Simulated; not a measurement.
# WO2 (R-3m)

The calculation used DFT PBE+D3(BJ), scalar-relativistic, plane waves, PAW.

Cutoff 420 eV; k points 18×18×18 on the computed 3-atom cell (Γ-centred); Gaussian smearing, width 0.10 eV; no spin polarisation.

The structure is relaxed at this level of theory with its symmetry kept, and needn't be the ground state of this composition.

```
W O
1.0
     1.44225    0.83268    5.21887
    -1.44225    0.83268    5.21887
     0.00000   -1.66536    5.21887
W O
1 2
Direct
  0.00000 0.00000 0.00000
  0.41025 0.41025 0.41025
  0.58975 0.58975 0.58975
```

Kohn–Sham band gap?

none (metal).

Density of states at the Fermi level?

1.1 states/eV per cell.

Orbital (Löwdin) character within 0.5 eV of the Fermi level?

W 5d 70 %, O 2p 28 %.

Bader charge by site (e)?

W (1 in the cell) 2.17, O (2 in the cell) -1.09.

Spin-orbit coupling is left out, which matters for the bands of heavy elements.

The cell was found from a structure generator's guess, not taken from experiment. Löwdin shares on free-atom orbitals overweight diffuse shells.

Wall-clock times with 3 atoms in the input, where recorded: PBE+D3(BJ) single point, 2.4 min; PBE+D3(BJ) cell relaxation, 3.9 min. They ran on one thread of Arm Neoverse N1. Each time covers all that its run computed. The hosts were shared, and the program was a development build.
